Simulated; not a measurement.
## ⁹¹Zr NMR of the central transition in Zr3N4

Cell: a COD entry, ions relaxed with PBE at fixed cell.

```cif
data_Zr3N4
_symmetry_space_group_name_H-M 'I-43d'
_symmetry_Int_Tables_number 220
_cell_length_a 6.7400
_cell_length_b 6.7400
_cell_length_c 6.7400
_cell_angle_alpha 90.000
_cell_angle_beta 90.000
_cell_angle_gamma 90.000
loop_
_atom_site_label
_atom_site_type_symbol
_atom_site_symmetry_multiplicity
_atom_site_Wyckoff_symbol
_atom_site_fract_x
_atom_site_fract_y
_atom_site_fract_z
Zr Zr 12 a 0.3750 0.0000 0.2500
N N 16 c 0.0687 0.0687 0.0687
```

One atom of each set is listed; the run and its k-mesh use a cell of 14 atoms with edges of 5.84, 5.84, 5.84 Å.

Method: Kohn–Sham DFT, LDA, plane waves and PAW, scalar-relativistic, 420 eV cutoff, Γ-centred 6×6×6 k-points, Fermi–Dirac smearing 0.02 eV.

⁹¹Zr has I = 5/2 and Q = -176.0 mb (Pyykkö 2018); at 23.5 T its Larmor frequency is ν₀ = 93.4 MHz. Only the quadrupole interaction is simulated: positions count from each site's isotropic chemical shift, and shift anisotropy, dipolar and J coupling are left out.

Q: Simulate the second-order pattern (static powder, Gaussian broadening 10 kHz) of site Zr (8 N at 2.23–2.44 Å).

A: The calculation gives C_Q = -43.2 MHz and η = 0.00, so ν_Q = 6.48 MHz and the centre of gravity lies at -1285 ppm (-120 kHz).

| offset (kHz) | height |
| --- | --- |
| -440.9 | 0 |
| -422.8 | 0 |
| -404.7 | 67 |
| -386.6 | 100 |
| -368.4 | 59 |
| -350.3 | 48 |
| -332.2 | 41 |
| -314.1 | 36 |
| -295.9 | 34 |
| -277.8 | 32 |
| -259.7 | 30 |
| -241.6 | 28 |
| -223.4 | 28 |
| -205.3 | 26 |
| -187.2 | 26 |
| -169.1 | 25 |
| -150.9 | 25 |
| -132.8 | 24 |
| -114.7 | 24 |
| -96.6 | 25 |
| -78.4 | 23 |
| -60.3 | 24 |
| -42.2 | 23 |
| -24.1 | 23 |
| -5.9 | 23 |
| 12.2 | 18 |
| 30.3 | 19 |
| 48.4 | 19 |
| 66.6 | 20 |
| 84.7 | 21 |
| 102.8 | 22 |
| 120.9 | 23 |
| 139.1 | 26 |
| 157.2 | 29 |
| 175.3 | 33 |
| 193.4 | 42 |
| 211.6 | 71 |
| 229.7 | 47 |
| 247.8 | 0 |
| 265.9 | 0 |

An axis of threefold or higher order runs through Zr, so V_zz lies along it and η is zero.

At this cell the LDA pressure is -9 GPa, so with LDA the cell would shrink if it were relaxed. Without spin–orbit coupling (the program notes it for Zr) the gradients can shift by some per cent, and by up to a factor of two, as the program warns.

Cost: the run behind this (14 atoms in its input) took 7 s of wall time on 4 threads of Intel Xeon Platinum 8259CL (Skylake/Cascade Lake), with a peak memory of 0.64 GiB. Command: `dft run input.yaml --threads 4 --pin off --max-ram 8192MiB --backend cpu --events-out ev --progress --plain --runs-dir out`. The host was shared with other jobs. The program was a development build.
